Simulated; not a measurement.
input.yaml

```yaml
crystal:
  lattice:
    - [-1.7531346318, 1.7531346318, 1.7531346318]
    - [1.7531346318, -1.7531346318, 1.7531346318]
    - [1.7531346318, 1.7531346318, -1.7531346318]
  atoms:
    - { symbol: Hg, position: [0.0, 0.0, 0.0] }
hamiltonian:
  xc: lda
  pseudopotentials:
    kind: paw
    paw:
      Hg: "pseudopotentials/Hg.paw"
basis:
  ecutwfc: 420
  fft_grid_basis: typed
kpoints:
  mp_grid: { grid: [14, 14, 14], shift: [0, 0, 0] }
magnetization:
  spin_polarized: false
scf:
  occupations: { method: fermi_dirac, width: 0.1 }
  lower_state_search: "off"
output:
  stress: true
  write_density: true
  write_potential: true
  elf: true
  volumetric_format: npy
```

and its output:

```
Warning: the record states the generating functional pbe (its physics header spells it `PBE`), which answers neither for hamiltonian.xc's functional nor for the lda family's — results may be inconsistent (PPs are generated against a specific XC)
Engine: dft, aarch64-unknown-linux-gnu
Pseudopotentials: kind: paw
Pseudopotential: Hg, paw, valence charge 20, recommended cutoff 420 eV (normal) 
Functional definition: SPW92
  exchange = slater_x
  correlation = pw_c
Crystal: 1 atoms, lattice volume = 21.553 Å³
Basis set: ecut = 420 eV, 429 PW (Γ)
Bands: 14, of which v1, the nominal top of the filled ones, is band 10 counted from 1 (9 counted from 0)
Symmetry: 48 space group operations
Space group: Im-3m (ITA 229), of the structure as read, at distance tolerance 2.8e-5 Å
k-points: 104 of 2744
Non-local potential: Hg, projectors of the file, l = 0: 3, l = 1: 2, l = 2: 2, l = 3: 1
PAW form: soft (Blöchl's): semilocal exchange-correlation on the pseudo side does not see the compensation charge
PAW frozen core: Hg, regenerated for the run's functional, and the local potential with it (the file was generated under x = pbe(κ = 0.804, μ = 0.2195149727645171), c = pbe(β = 0.06672455060314922))
PAW one-centre angular grid: Hg, 590 points (default); XC on 64 Gauss nodes
Initial density: superposition of atomic densities (neutral atoms: chi_scale 0, normalization atom), corrected by the library's trained network
Initial wavefunctions: pseudopotential atomic-orbital guess
Functional: x = slater, c = lda
SCF iter   1: F=—  HF=-13522.404286 eV  |F-HF|=—  |Δ(HF+E_count)|=         —  Δρ=6.24e-3  dr2=4.11e-3  ethr=1.77e-3  ⟨swp⟩=4.8  Hψ=7337  notcnv=0
SCF iter   2: F=—  HF=-13522.403334 eV  |F-HF|=—  |Δ(HF+E_count)|=   9.52e-4  Δρ=3.07e-3  dr2=6.73e-4  ethr=2.05e-5  ⟨swp⟩=2.2  Hψ=2839  notcnv=0
SCF iter   3: F=—  HF=-13522.403196 eV  |F-HF|=—  |Δ(HF+E_count)|=   1.38e-4  Δρ=7.22e-4  dr2=3.39e-5  ethr=3.36e-6  ⟨swp⟩=2.0  Hψ=1939  notcnv=0
SCF iter   4: F=—  HF=-13522.403194 eV  |F-HF|=—  |Δ(HF+E_count)|=   2.25e-6  Δρ=8.72e-5  dr2=1.52e-6  ethr=1.70e-7  ⟨swp⟩=1.0  Hψ=1473  notcnv=0
iter 5 did not close the SCF: its close was put off for the readings that it lacked (scf_convergence_deferred on its scf_iter line)
SCF iter   5: F=-13522.403194 eV  HF=-13522.403194 eV  |F-HF|=9.62e-9  |Δ(HF+E_count)|=   1.19e-7  Δρ=2.16e-5  dr2=6.43e-8  ethr=7.60e-9  ⟨swp⟩=2.4  Hψ=2069  notcnv=0
SCF iter   6: F=-13522.403194 eV  HF=-13522.403194 eV  |F-HF|=7.15e-10  |Δ(HF+E_count)|=   1.76e-9  Δρ=2.58e-6  dr2=1.47e-9  ethr=3.22e-10  ⟨swp⟩=4.5  Hψ=7269  notcnv=0
SCF 1 converged in 6 iterations: F = -13522.403194 eV  dr2 = 1.47e-9
SCF converged after 6 iterations
Free energy (F): -13522.403194 eV
Harris-Foulkes:  -13522.403194 eV  (|F-HF|=7.15e-10)
Internal energy: -13522.393594 eV  (E = F + TS)
E sigma→0 (E₀):  -13522.398394 eV
Entropy (-TS):   -0.009600 eV (-9.600 meV/atom)
Fermi energy:    16.310274 eV
--- Per-component energies (eV) ---
  E_band       = -360.428809
  E_kinetic    = 605.868519
  E_local      = -2354.280015  (includes V_loc(G=0)·N_el)
  E_nonlocal   = 80.071717
  E_hartree    = 1009.803660
  E_xc         = -219.848241
  E_vxc        = -263.150041  (∫ρ·V_xc dr)
  E_paw        = -9655.444856  (= ΣΔE_a)
  E_vpaw       = -448.544829  (= ΣTr[D̂ρ^β])
  E_aug_tail   = 0.000839  (compensation charges beyond the density's cutoff)
  E_ewald      = -2989.141309
  E_core_change = 0.576093  (= ΣΔE_core)
  E_smearing   = -0.009600  (= −TS)
  E_closure    = 0.000000  (closes the sum)
  Σ components = -13522.403194   (vs F -13522.403194, Δ=0.00e0)
--- Stress (GPa, compression-positive) ---
        2.510820       0.000000       0.000000
        0.000000       2.510820      -0.000000
       -0.000000       0.000000       2.510820
  P = ⅓ Tr σ = 2.5108 GPa (25.108 kbar)
--- Band table (eV; the first three rows and the last of 104) ---
  k-point 0: bands = ["-98.7609", "-47.0236", "-47.0236", "-47.0236", "6.4756", "8.9566", "8.9566", "8.9566", "10.0421", "10.0421", "30.9669", "30.9669", "30.9669", "33.7736"]
  k-point 1: bands = ["-98.7608", "-47.0264", "-47.0247", "-47.0235", "6.6251", "8.9272", "8.9668", "9.0348", "10.0097", "10.0437", "30.5492", "30.9056", "31.0735", "32.5366"]
  k-point 2: bands = ["-98.7604", "-47.0345", "-47.0278", "-47.0233", "7.0472", "8.8457", "9.0095", "9.2602", "9.9380", "10.0491", "28.4343", "30.2605", "31.3672", "31.7583"]
  k-point 103: bands = ["-98.7567", "-47.0698", "-47.0698", "-47.0698", "8.0537", "8.0537", "10.6436", "10.6436", "10.6436", "20.1281", "20.1281", "20.1281", "20.2810", "27.2047"]
```

The run behind this took 1.1 s on 2 threads of Arm Neoverse V2. The host was shared, so the time is rough. The program was a development build.
